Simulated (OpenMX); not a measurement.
The system is TiP.

```xyz
2
Lattice="2.1538 -1.9291 0.0000 2.1538 1.9291 0.0000 -1.9781 0.0000 4.2561" Properties=species:S:1:pos:R:3 pbc="T T T"
Ti    0.0000    0.0000    0.0000
P    -0.9891    0.0000    2.1281
```

The cell was built by a generator and needn't be a form met in nature.

Base run:

| Item | Value |
| --- | --- |
| Program | OpenMX 3.8.5 |
| Functional | PBE |
| Dispersion | D3 |
| Potentials or basis | OpenMX 2013 PBE set, Ti7.0-s3p2d2, P7.0-s2p2d1f1, grid cutoff 400 Ry |
| k mesh | 7 × 7 × 5 |
| Occupations | fermi-dirac, width 0.05 eV |
| Spin | no spin polarisation |

Its results: band gap on the k mesh none (metal or under the smearing width); pressure -6.2 GPa.

Question: After a change of settings the same cell gave: band gap on the k mesh none (metal or under the smearing width); pressure -7.3 GPa. Which change was it?
A. dispersion from D3 to none
B. dispersion from D3 to D4
C. dispersion from D3 to D3(BJ)

Answer: C.

Caveats: the basis of atomic orbitals isn't converged, which shifts pressures, moduli and gaps; pairwise dispersion overbinds metals, which lowers pressure and volume.

Not every run made on this cell is shown here.

Wall time of the runs with 2 atoms in the input: PBE+D3 single point, 2.4 min; PBE+D4 single point, 2.4 min; PBE+D3(BJ) single point, 2.5 min; PBE single point, 2.6 min. They ran on one thread of Intel Xeon 6975P-C (Granite Rapids). The times give a sense of scale, and aren't a controlled comparison. The hosts were shared, so the times are rough.
